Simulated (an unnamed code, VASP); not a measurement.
# Si5H2C5O in two plane-wave programs

Aim: how closely do two programs agree when they are given the same cell, functional and k mesh? Of the first pair: The structure shown is the start of the unnamed-code relaxation below; VASP solves that cell, so the two are compared at the walk's first step.

Calculated with the unnamed code; plane waves, with VASP 6.6.1 beside it; PBE.

**1. The structure**

The cell holds 13 atoms: 5 C, 5 Si, 2 H and 1 O. Cell: a = 3.097 Å, b = 3.097 Å, c = 29.067 Å, α = 90.0°, β = 90.0°, γ = 120.0°. It derives from SiC. Vacuum lies along c.

**2. The unnamed code: relaxation, PBE**

The unnamed code runs on its PAW soft_1 files.

The two programs are compared at the cell with which this relaxation starts, whose forces are those of its first step.

input.yaml

```yaml
crystal:
  lattice:
    - [3.0968445432, 0.0, 0.0]
    - [-1.5484222716, 2.6819455858, 0.0]
    - [0.0, 0.0, 29.066518706]
  atoms:
    - { symbol: C, position: [0.0, 0.0, 0.296523] }
    - { symbol: Si, position: [0.333333, 0.666667, 0.318271] }
    - { symbol: C, position: [0.333333, 0.666667, 0.383515] }
    - { symbol: Si, position: [0.666667, 0.333333, 0.405263] }
    - { symbol: C, position: [0.666667, 0.333333, 0.470507] }
    - { symbol: Si, position: [0.0, 0.0, 0.492255] }
    - { symbol: C, position: [0.0, 0.0, 0.557499] }
    - { symbol: Si, position: [0.333333, 0.666667, 0.579247] }
    - { symbol: C, position: [0.333333, 0.666667, 0.644492] }
    - { symbol: Si, position: [0.666667, 0.333333, 0.66624] }
    - { symbol: H, position: [0.0, 0.0, 0.258595] }
    - { symbol: O, position: [0.666667, 0.333333, 0.727613] }
    - { symbol: H, position: [0.951451, 0.333333, 0.741405] }
  periodic: [true, true, false]
kpoints:
  mp_grid: { grid: [10, 10, 1] }
hamiltonian:
  xc: pbe
  pseudopotentials: { kind: paw, paw: { folder: soft_1 } }
scf:
  occupations: { method: gaussian, width: 0.03 }
output:
  forces: true
  eigenvalues: true
relax:
  adjacent_minimum: "off"
  f_tol: 0.003
  max_steps: 120
  constraints: [{ sites: [0, 1, 10] }]
```

Run with:

```sh
dft run input.yaml --threads 8 --pin off --max-ram 20480MiB --backend cpu --events-out ev --progress --plain --runs-dir out
```

Numbers of over 12 decimals in the logs are rounded to 6 here.

What it wrote:

```text
Warning: crystal.periodic: the lattice vector that does not repeat stood 0.000° off the slab's normal, 29.067 Å along it as the deck builds it. The run solves the slab on a vector along the normal, 51.867 Å long, with every atom where it was (on the deck's vector they left 15.03 Å outside them, and the widest stretch free of ions among them is 1.90 Å). A fractional position that the run reports is one of the run's ce [...]
The last accepted step is kept in <dir> (removed where the run ends without a failure and the disk answers)
crystal.periodic: the lattice vector that does not repeat stood 0.000° off the slab's normal, 29.067 Å along it as the deck builds it. The run solves the slab on a vector along the normal, 51.867 Å long, with every atom where it was (on the deck's vector they left 15.03 Å outside them, and the widest stretch free of ions among them is 1.90 Å). A fractional position that the run reports is one of the run's cell, which [...]
Engine: dft, aarch64-unknown-linux-gnu
Pseudopotentials: kind: paw
Pseudopotential: C, paw, valence charge 4, recommended cutoff 420 eV (normal), soft_1/C.paw
Pseudopotential: Si, paw, valence charge 4, recommended cutoff 420 eV (normal), soft_1/Si.paw
Pseudopotential: H, paw, valence charge 1, recommended cutoff 420 eV (normal), soft_1/H.paw
Pseudopotential: O, paw, valence charge 6, recommended cutoff 420 eV (normal), soft_1/O.paw
Functional definition: PBE
  parameter kappa = 0.804
  parameter beta = 0.066725
  exchange = pbe_x(kappa = kappa, mu = beta*pi^2/3)
  correlation = pbe_c(beta = beta)
Crystal: 13 atoms, lattice volume = 430.787 Å³
Basis set: ecut = 420 eV, 8369 PW (Γ), exchange–correlation on 48×48×720 points (8 copies of the dense FFT grid, shifted against one another)
[...]
SCF iter   8: F=-5035.954023 eV  HF=-5035.954023 eV  |F-HF|=3.42e-9  |Δ(HF+E_count)|=   1.53e-8  Δρ=1.13e-6  dr2=5.25e-9  ethr=4.34e-11  ⟨swp⟩=24.3  Hψ=15132  notcnv=0
iter 9 did not close the SCF: its close was put off until two iterations running show no level that it waits for move by more than its bar (scf_convergence_deferred on its scf_iter line)
SCF iter   9: F=-5035.954023 eV  HF=-5035.954023 eV  |F-HF|=1.08e-9  |Δ(HF+E_count)|=   5.44e-9  Δρ=3.92e-7  dr2=1.79e-9  ethr=1.09e-11  ⟨swp⟩=6.8  Hψ=7935  notcnv=0
SCF iter  10: F=-5035.954023 eV  HF=-5035.954023 eV  |F-HF|=4.55e-11  |Δ(HF+E_count)|=  7.00e-11  Δρ=1.06e-7  dr2=3.80e-11  ethr=3.74e-12  ⟨swp⟩=3.9  Hψ=7168  notcnv=0
SCF 10 converged in 10 iterations: F = -5035.954023 eV  dr2 = 3.80e-11
  greatest PAW one-centre occupation: 0.863 electrons in one spin orbital (limit 2), on the O atom at site 11 (counted from 0), in its partial waves of l = 0
relax step  10: F+E_penalty+E_count = -5035.95402305 eV  Δ(F+E_penalty+E_count) = +4.337e-3 eV  max|allowed force component| = 3.191e-1 eV/Å  Δτ_max = 0.0235 Å  (10 SCF iters, dr2 threshold 2.08e-8 eV, rejected (line search))
[...]
relax step  11: F+E_penalty+E_count = -5035.95836688 eV  Δ(F+E_penalty+E_count) = -6.706e-6 eV  max|allowed force component| = 2.631e-4 eV/Å  Δτ_max = 0.0025 Å  (10 SCF iters, dr2 threshold 2.08e-8 eV, accepted)
[...]
relax step  12: F+E_penalty+E_count = -5035.95836688 eV  Δ(F+E_penalty+E_count) = +9.513e-10 eV  max|allowed force component| = 2.436e-4 eV/Å  Δτ_max = 0.0000 Å  (3 SCF iters, accepted)
SCF converged after 3 iterations
Free energy (F): -5035.958367 eV
Harris-Foulkes:  -5035.958367 eV  (|F-HF|=1.32e-9)
Internal energy: -5035.958367 eV  (E = F + TS)
E sigma→0 (E₀):  -5035.958367 eV
Fermi energy:    -3.880252 eV
--- Per-component energies (eV) ---
  E_band       = -531.458084
  E_kinetic    = 859.615933
  E_local      = -202465.483026  (includes V_loc(G=0)·N_el)
  E_nonlocal   = 278.994581
  E_hartree    = 100771.395203
  E_xc         = -615.701677
  E_vxc        = -655.011073  (∫ρ·V_xc dr)
  E_paw        = -3222.516426  (= ΣΔE_a)
  E_vpaw       = -92.361841  (= ΣTr[D̂ρ^β])
  E_aug_tail   = -0.000970  (compensation charges beyond the density's cutoff)
  E_ewald      = 99357.738013
  E_smearing   = -0.000000  (= −TS)
  E_closure    = 0.000000  (closes the sum)
  Σ components = -5035.958367   (vs F -5035.958367, Δ=0.00e0)
--- Forces (eV/Å), atoms counted from 1 ---
  atom   1  C     -0.00006253    -0.00005756     0.68689352
  atom   2  Si     0.00035987     0.00056720    -0.66511560
  atom   3  C     -0.00000670    -0.00001830    -0.00001518
  atom   4  Si    -0.00001946    -0.00003025     0.00000242
  atom   5  C      0.00001257    -0.00000247    -0.00001975
  atom   6  Si    -0.00001776    -0.00008423    -0.00002571
  atom   7  C     -0.00001165    -0.00004711    -0.00008804
  atom   8  Si    -0.00005422    -0.00004452    -0.00014169
  atom   9  C     -0.00006038    -0.00003966     0.00024360
  atom  10  Si    -0.00000800    -0.00007007    -0.00023434
  atom  11  H      0.00005830     0.00008943    -0.02183325
  atom  12  O     -0.00015119    -0.00002120     0.00008274
  atom  13  H     -0.00004520    -0.00023759     0.00022462
  max |Σ_I F_I| component: 2.66e-5 eV/Å
--- Band table (eV; the first three rows and the last of 52) ---
  k-point 0: bands = ["-24.7206", "-19.9435", "-19.4661", "-18.7327", "-17.8559", "-17.0070", "-13.0468", "-12.2908", "-11.0299", "-9.4017", "-8.0998", "-7.1821", "-6.5564", "-5.7983", "-5.7857", "-5.6140", "-5.5926", "-5.5596", "-5.2955", "-5.2481", "-4.9947", "-4.9636", "-4.7508", "-4.7497", "-1.3141 (-1.3142°)", "-0.4895", "-0.2448", "0.5073", "0.6396", "0.7171", "0.7953", "0.9841", "1.3409", "1.3598", "1.5804", "2.0631", "2.2216"]
  k-point 1: bands = ["-24.6781", "-19.7732", "-19.2998", "-18.5729", "-17.7046", "-16.8626", "-12.9268", "-12.2122", "-10.9653", "-9.3831", "-8.1748", "-7.2868", "-6.8382", "-6.6424", "-6.3418", "-6.1155", "-6.0473", "-5.8450", "-5.6952", "-5.5365", "-5.4618", "-5.3516", "-5.1051", "-4.8618", "-1.1362 (-1.1363°)", "-0.2819", "-0.0425", "0.7340", "0.8523", "0.9355", "1.0410", "1.2417", "1.5026", "1.6667", "1.9523", "2.1778", "2.2260"]
  k-point 2: bands = ["-24.5649", "-19.2688", "-18.8083", "-18.1035", "-17.2642", "-16.4472", "-12.6290", "-11.9973", "-10.8177", "-9.5242", "-8.6829", "-8.4344", "-8.0877", "-7.8214", "-7.3081", "-7.1448", "-6.9158", "-6.7335", "-6.4915", "-6.3568", "-5.9173", "-5.6309", "-5.4590", "-5.1751", "-0.6529 (-0.6530°)", "-0.4324 (-0.4324°)", "-0.1174 (-0.1175°)", "0.2900", "0.5528", "0.6904", "1.3461", "1.5404", "1.6160", "1.7908", "2.1417", "2.4021", "2.5402"]
  k-point 51: bands = ["-24.1895", "-16.5469", "-16.3880", "-16.1149", "-15.7474", "-15.3535", "-13.5803", "-12.9490", "-12.3132", "-12.2234", "-11.6952", "-11.1921", "-9.5544", "-9.3705", "-8.4050", "-8.3155", "-7.9164", "-7.6663", "-7.3084", "-7.2228", "-6.6517", "-6.3209", "-6.1237", "-5.8736", "-3.0108", "-2.0712", "-0.9709", "-0.1497", "0.1731", "0.6622", "0.9910", "1.7363", "2.1363", "2.4463", "2.8357 (2.8357°)", "3.2806", "3.4307"]
  ° read free of the cell's end (the report's vacuum.weakly_bound_levels)
--- Relaxed structure (12 steps of the walk, 11 accepted, 0 SCFs on fresh bases) ---
  F+E_penalty+E_count = -5035.95836688 eV   max|allowed force component| = 2.436e-4 eV/Å
  cell:  # Å, volume = 430.7867 Å³
    - [3.0968445432, 0.0, 0.0]
    - [-1.5484222716, 2.6819455858, 0.0]
    - [0.0, -0.0, 51.867212]
  atoms:
    - { symbol: C, position: [0.0, 0.0, 0.166172] }
    - { symbol: Si, position: [0.333333, 0.666667, 0.178360] }
    - { symbol: C, position: [0.333398, 0.666735, 0.214861] }
    - { symbol: Si, position: [0.666740, 0.333413, 0.227052] }
    - { symbol: C, position: [0.666779, 0.333478, 0.263610] }
    - { symbol: Si, position: [0.000115126, 0.000162184, 0.275797] }
    - { symbol: C, position: [0.000100081, 0.00026827, 0.312358] }
    - { symbol: Si, position: [0.333404, 0.666980, 0.324552] }
    - { symbol: C, position: [0.332097, 0.668369, 0.361208] }
    - { symbol: Si, position: [0.663955, 0.336536, 0.372997] }
    - { symbol: H, position: [0.0, 0.0, 0.144917] }
    - { symbol: O, position: [0.640661, 0.359997, 0.405068] }
    - { symbol: H, position: [0.803171, 0.198316, 0.413629] }
```

The job ended after 5.1 min (8 threads of Arm Neoverse N1, shared host; peak memory 1.4 GiB).

**3. VASP: single point, PBE, start cell, pair 1**

The same cell, functional, mesh and smearing now go to VASP, with its own data sets.

Lines of VASP's logs that name or quote its potential files are left out.

INCAR

```
SYSTEM = Si5H2C5O
PREC = Accurate
ENCUT = 520
EDIFF = 1E-06
NELM = 120
ISMEAR = 0
SIGMA = 0.03
LREAL = .FALSE.
ALGO = Normal
GGA = PE
NBANDS = 37
LORBIT = 11
LWAVE = .FALSE.
LCHARG = .FALSE.
ISIF = 2
LDIPOL = .TRUE.
IDIPOL = 3
DIPOL = 0.5 0.5 0.503
LVHAR = .TRUE.
LASPH = .TRUE.
GGA_COMPAT = .FALSE.
EFERMI = MIDGAP
NELMDL = -8
KPAR = 4
```

POSCAR

```
Si5H2C5O
1.0
    3.0968445432      0.0000000000      0.0000000000
   -1.5484222716      2.6819455858      0.0000000000
    0.0000000000      0.0000000000     29.0665187060
C Si H O
5 5 2 1
Direct
    0.0000000000      0.0000000000      0.2965229888
    0.3333329254      0.6666671425      0.3835150027
    0.6666670641      0.3333330120      0.4705070166
    0.0000000000      0.0000000000      0.5574989961
    0.3333329254      0.6666671425      0.6444920078
    0.3333329254      0.6666671425      0.3182710009
    0.6666670641      0.3333330120      0.4052630148
    0.0000000000      0.0000000000      0.4922549943
    0.3333329254      0.6666671425      0.5792470082
    0.6666670641      0.3333330120      0.6662399855
    0.0000000000      0.0000000000      0.2585949861
    0.9514511363      0.3333330120      0.7414049896
    0.6666670641      0.3333330120      0.7276130043
```

KPOINTS

```
Automatic mesh
0
Gamma
10 10 1
0 0 0
```

PAW data sets: C, Si, H and O (PBE family, release 64).

Run with:

```sh
mpirun -np 4 vasp_std
```

What it wrote:

```text
[banner, memory and clock lines left out]
running    4 mpi-ranks, on    1 nodes
 distrk:  each k-point on    1 cores,    4 groups
 distr:  one band on    1 cores,    1 groups

 POSCAR found type information on POSCAR C SiH O
 POSCAR found :  4 types and      13 ions
 LDA part: xc-table for (Slater+PW92), standard interpolation
 POSCAR, INCAR and KPOINTS ok, starting setup
 FFT: planning ... GRIDC
 FFT: planning ... GRID_SOFT
 FFT: planning ... GRID
 WAVECAR not read
 entering main loop
       N       E                     dE             d eps       ncg     rms          rms(c)
DAV:   1     0.257209103088E+03    0.25721E+03   -0.20076E+04  3848   0.108E+03
DAV:   2    -0.690987563733E+02   -0.32631E+03   -0.30906E+03  5371   0.233E+02
DAV:   3    -0.100125656664E+03   -0.31027E+02   -0.30634E+02  4792   0.710E+01
DAV:   4    -0.101255155278E+03   -0.11295E+01   -0.11256E+01  5131   0.156E+01
DAV:   5    -0.101302412663E+03   -0.47257E-01   -0.47225E-01  5248   0.305E+00
DAV:   6    -0.101304549446E+03   -0.21368E-02   -0.21364E-02  5531   0.609E-01
DAV:   7    -0.101304633221E+03   -0.83775E-04   -0.83768E-04  5328   0.114E-01
DAV:   8    -0.101304636912E+03   -0.36915E-05   -0.36912E-05  5179   0.220E-02    0.209E+01
DAV:   9    -0.906875382926E+02    0.10617E+02   -0.31956E+01  4728   0.227E+01    0.952E+00
DAV:  10    -0.903886119853E+02    0.29893E+00   -0.29361E+00  5064   0.712E+00    0.411E+00
DAV:  11    -0.903005676926E+02    0.88044E-01   -0.20376E-01  5088   0.228E+00    0.174E+00
DAV:  12    -0.902671449305E+02    0.33423E-01   -0.59626E-02  4960   0.131E+00    0.273E-01
DAV:  13    -0.902648623935E+02    0.22825E-02   -0.52738E-03  4931   0.487E-01    0.197E-01
DAV:  14    -0.902616282549E+02    0.32341E-02   -0.47305E-03  4795   0.387E-01    0.108E-01
[...]
DAV:  22    -0.902615442380E+02   -0.96939E-04   -0.12065E-05  4416   0.140E-02    0.220E-03
DAV:  23    -0.902615704302E+02   -0.26192E-04   -0.13093E-06  3635   0.517E-03    0.213E-03
DAV:  24    -0.902616030445E+02   -0.32614E-04   -0.13139E-06  3579   0.641E-03    0.835E-04
DAV:  25    -0.902616158291E+02   -0.12785E-04   -0.43435E-07  3431   0.336E-03    0.691E-04
DAV:  26    -0.902616243366E+02   -0.85075E-05   -0.22044E-07  3297   0.213E-03    0.295E-04
DAV:  27    -0.902616284111E+02   -0.40745E-05   -0.13745E-07  3311   0.124E-03    0.213E-04
DAV:  28    -0.902616302721E+02   -0.18611E-05   -0.55231E-08  3202   0.756E-04    0.167E-04
DAV:  29    -0.902616310292E+02   -0.75702E-06   -0.16390E-08  3299   0.694E-04
   1 F= -.90261631E+02 E0= -.90261631E+02  d E =0.000000E+00
```

From OUTCAR (step 3):

```text
ion  position               nearest neighbor table
   1  0.000  0.000  0.297-  11 1.10   6 1.90   6 1.90   6 1.90
   2  0.333  0.667  0.384-   6 1.90   7 1.90   7 1.90   7 1.90
   3  0.667  0.333  0.471-   7 1.90   8 1.90   8 1.90   8 1.90
   4  0.000  0.000  0.557-   8 1.90   9 1.90   9 1.90   9 1.90
   5  0.333  0.667  0.644-  10 1.90  10 1.90  10 1.90   9 1.90
   6  0.333  0.667  0.318-   2 1.90   1 1.90   1 1.90   1 1.90   7 3.10   7 3.10   7 3.10
   7  0.667  0.333  0.405-   3 1.90   2 1.90   2 1.90   2 1.90   8 3.10   6 3.10   6 3.10   8 3.10
                             8 3.10   6 3.10
   8  0.000  0.000  0.492-   4 1.90   3 1.90   3 1.90   3 1.90   7 3.10   9 3.10   7 3.10   7 3.10
                             9 3.10   9 3.10
   9  0.333  0.667  0.579-   4 1.90   4 1.90   4 1.90   5 1.90   8 3.10   8 3.10   8 3.10  10 3.10
                            10 3.10  10 3.10
  10  0.667  0.333  0.666-  13 1.78   5 1.90   5 1.90   5 1.90   9 3.10   9 3.10   9 3.10
  11  0.000  0.000  0.259-   1 1.10
  12  0.951  0.333  0.741-  13 0.97
  13  0.667  0.333  0.728-  12 0.97  10 1.78

  LATTYP: Found a hexagonal cell.
 ALAT       =     3.0968445432
 C/A-ratio  =     9.3858501131

 Subroutine GETGRP returns: Found  1 space group operations
 (whereof  1 operations were pure point group operations)

The static configuration has the point symmetry C_1 .

 Found     52 irreducible k-points:

   k-points           NKPTS =     52   k-points in BZ     NKDIM =     52   number of bands    NBANDS=     37

   dimension x,y,z NGX =    24 NGY =   24 NGZ =  216
   dimension x,y,z NGXF=    48 NGYF=   48 NGZF=  432

   ENCUT  =  520.0 eV  38.22 Ry    6.18 a.u.   5.76  5.76 54.04*2*pi/ulx,y,z

   NELECT =      48.0000    total number of electrons

 k-points in reciprocal lattice and weights: Automatic mesh
   0.00000000  0.00000000  0.00000000       0.010
   0.10000000  0.00000000  0.00000000       0.020
   0.00000000  0.10000000  0.00000000       0.020
  -0.10000000  0.10000000  0.00000000       0.020
   0.20000000  0.00000000  0.00000000       0.020
   0.00000000  0.20000000  0.00000000       0.020
  -0.20000000  0.20000000  0.00000000       0.020
   0.30000000  0.00000000  0.00000000       0.020
   0.00000000  0.30000000  0.00000000       0.020
[...]
-0.30000000 -0.40000000  0.00000000       0.020
   0.40000000  0.30000000  0.00000000       0.020

 dipolmoment           0.000000      0.000000      0.101880 electrons x Angstroem

 average (electrostatic) potential at core
       1 -52.1069       2 -52.1760       3 -52.1691       4 -52.1830       5 -52.1243
       6 -87.4971       7 -87.7551       8 -87.7541       9 -87.7704      10 -87.9133
      11 -36.5210      12 -37.5591      13 -73.4797

 E-fermi :   1.6899

 k-point     1 :       0.0000    0.0000    0.0000
  band No.  band energies     occupation
    ...
     20       0.4257      2.00000
     21       0.6076      2.00000
     22       0.7012      2.00000
     23       0.8199      2.00000
     24       0.8249      2.00000
     25       4.2598      0.00000
     26       5.6939      0.00000
     27       5.7844      0.00000
     28       6.1165      0.00000
     29       6.2766      0.00000
    ...

 k-point     2 :       0.1000    0.0000    0.0000
  band No.  band energies     occupation
    ...
     20       0.0441      2.00000
     21       0.2003      2.00000
     22       0.3114      2.00000
     23       0.5868      2.00000
     24       0.7217      2.00000
     25       4.4368      0.00000
     26       5.9115      0.00000
     27       5.9793      0.00000
     28       6.3433      0.00000
     29       6.5751      0.00000
    ...

 k-point     3 :       0.0000    0.1000    0.0000
  band No.  band energies     occupation
    ...
     20       0.1274      2.00000
     21       0.1459      2.00000
     22       0.3805      2.00000
     23       0.4878      2.00000
     24       0.7117      2.00000
     25       4.4368      0.00000
     26       5.8670      0.00000
     27       5.9780      0.00000
     28       6.3455      0.00000
     29       6.5784      0.00000
    ...

  Total        0.3732747      0.4554977     -5.4868344      0.1722490      0.3525197     -0.4816560
  in kB        2.4772895      3.0229739    -36.4141391      1.1431545      2.3395458     -3.1965771
  external PRESSURE =     -10.3046252 kB  Pullay stress =       0.0000000 kB

  energy-cutoff  :      520.00
  volume of cell :      241.41
      direct lattice vectors                 reciprocal lattice vectors
     3.096844543  0.000000000  0.000000000     0.322909331  0.186431821  0.000000000
    -1.548422272  2.681945586  0.000000000     0.000000000  0.372863642  0.000000000
     0.000000000  0.000000000 29.066518706     0.000000000  0.000000000  0.034403845

 POSITION                                       TOTAL-FORCE (eV/Angst)
 -----------------------------------------------------------------------------------
      0.00000      0.00000      8.61889        -0.000057      0.000025      0.713792
     -0.00000      1.78797     11.14745         0.000149     -0.000095     -0.048712
      1.54842      0.89398     13.67600         0.000421     -0.000775     -0.003438
      0.00000      0.00000     16.20455         0.006106     -0.000655      0.001797
     -0.00000      1.78797     18.73314         0.031299     -0.087675      0.446317
     -0.00000      1.78797      9.25103         0.000141     -0.000120     -0.610225
      1.54842      0.89398     11.77959         0.000506     -0.000477     -0.003653
      0.00000      0.00000     14.30814         0.003890     -0.002301     -0.000333
     -0.00000      1.78797     16.83669         0.021349     -0.029896     -0.027101
      1.54842      0.89398     19.36528         0.249882      0.010911      2.219474
      0.00000      0.00000      7.51646         0.000015     -0.000027     -0.048476
      2.43036      0.89398     21.55006         0.496752     -0.000909      0.030855
      1.54842      0.89398     21.14918        -0.810452      0.111993     -2.670297
 -----------------------------------------------------------------------------------
    total drift:                                0.000160      0.000012      0.000660

  FREE ENERGIE OF THE ION-ELECTRON SYSTEM (eV)
  ---------------------------------------------------
  free  energy   TOTEN  =       -90.2616310292 eV

  energy  without entropy=      -90.2616310292  energy(sigma->0) =      -90.26163103

 vacuum level on the upper side and lower side of the slab         7.195         4.976

 total charge
# of ion       s       p       d       tot
------------------------------------------
    1        0.836   1.723   0.000   2.559
    2        0.835   1.696   0.000   2.530
    3        0.836   1.695   0.000   2.531
    4        0.836   1.694   0.000   2.530
    5        0.836   1.694   0.000   2.530
    6        0.710   0.972   0.000   1.682
    7        0.706   0.961   0.000   1.667
    8        0.706   0.961   0.000   1.667
    9        0.706   0.961   0.000   1.667
   10        0.693   0.907   0.000   1.599
   11        0.619   0.046   0.000   0.666
   12        0.605   0.129   0.000   0.734
   13        1.555   3.571   0.000   5.126
--------------------------------------------------
tot         10.479  17.009   0.000  27.488

[... 3 further parts left out ...]
```

The run ends at a pressure of -1.03 GPa, with forces up to 2.8 eV/Å.

(Part 1 of 2 ends here.)

[Lines on the potential files, build, host, timing and source positions are cut from VASP's logs without a mark.]

[Logs are printed without paths, hosts, clocks, repeated set-up lines and the standing remarks that a program may print on its own settings, such as how far it seeks lower states.]

[Hosts, paths, dates, database ids (printed as entryN), source tags and the programs' standing remarks are cut or masked in the printed files.]

[VASP runs that did not converge can be left out without a line of their own.]
